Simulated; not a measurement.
Level of theory: DFT PBE, scalar-relativistic, plane waves, PAW. Settings: cutoff 420 eV, Γ-centred meshes spaced at most about 0.3 Å⁻¹, and about 0.25 Å⁻¹ or finer for metals (2π included), Gaussian smearing. No spin polarisation in the final relaxations.

All energies are static (0 K, no zero-point motion). All come from trial cells, and lower structures may exist.

Task: Which of these relaxed structures of Ga2TeO2 is the lowest in energy?
A.

```xyz
10
Lattice="3.2256 0.0000 0.0000 -1.6128 2.7935 0.0000 0.0000 0.0000 20.0647" Properties=species:S:1:pos:R:3 pbc="T T T"
Ga    0.0000    0.0000   12.5120
Ga    0.0000    0.0000    7.5528
Ga    0.0000    0.0000    2.4796
Ga    0.0000    0.0000   17.5851
Te    1.6128    0.9312    5.0162
Te    0.0000    1.8623   15.0486
O     1.6128    0.9312   11.8757
O     0.0000    1.8623    1.8433
O     1.6128    0.9312   18.2214
O     0.0000    1.8623    8.1891
```

B.

```xyz
5
Lattice="-1.7957 1.7957 6.2060 1.7957 -1.7957 6.2060 1.7957 1.7957 -6.2060" Properties=species:S:1:pos:R:3 pbc="T T T"
Ga    0.0000    0.0000    4.0288
Ga    0.0000    0.0000    8.3831
Te    0.0000    0.0000    0.0000
O     0.0000    1.7957    3.1030
O     1.7957    0.0000    3.1030
```

C.

```xyz
5
Lattice="3.4744 0.0000 0.0000 0.0000 3.4744 0.0000 0.0000 0.0000 8.1093" Properties=species:S:1:pos:R:3 pbc="T T T"
Ga    1.7372    1.7372    2.8417
Ga    1.7372    1.7372    5.2676
Te    1.7372    1.7372    0.0000
O     1.7372    0.0000    4.0546
O     0.0000    1.7372    4.0546
```

D.

```xyz
5
Lattice="-2.0125 2.0125 5.4210 2.0125 -2.0125 5.4210 2.0125 2.0125 -5.4210" Properties=species:S:1:pos:R:3 pbc="T T T"
Ga    2.0125    0.0000    2.7105
Ga    0.0000    2.0125    2.7105
Te    0.0000    0.0000    0.0000
O     0.0000    0.0000    3.1394
O     0.0000    0.0000    7.7026
```

Result: A. It has space group P6_3/mmc (No. 194); the next, B, with space group I4/mmm (No. 139), lies 32 meV/atom higher. Counting O or Te atoms around Ga (for each partner element, those within 1.25 times its shortest distance or 1.15 times the sum of covalent radii, where it is the nearest in units of that sum or under 1.3; a plus sign parts groups by distance over the sum of covalent radii), the lowest has Ga 3+3 and the next has Ga 4+4+1.

Weakly bound directions are ill-defined at this level, which has no dispersion term (P6_3/mmc, I4/mmm at 16.0 Å³/atom, I4/mmm at 17.6 Å³/atom), and this can change margins and order among such cells. Spin–orbit coupling, which can matter for Te, is left out. Cells relaxed within their symmetry can be saddle points. Some structure types and database cells were kept out of the candidates from the start, so a known form may be missing.

Timing: 4 of the runs behind this (PBE cell relaxation; inputs of 5 to 10 atoms) took 93 s to 3.6 min of wall time each, on one thread of Arm Neoverse V2. Launch command: `dft run input.yaml --threads 1 --pin off --max-ram 2560MiB --backend cpu --events-out ev --progress --plain --runs-dir out`. The hosts were shared, so the times are rough. The program was a development build.
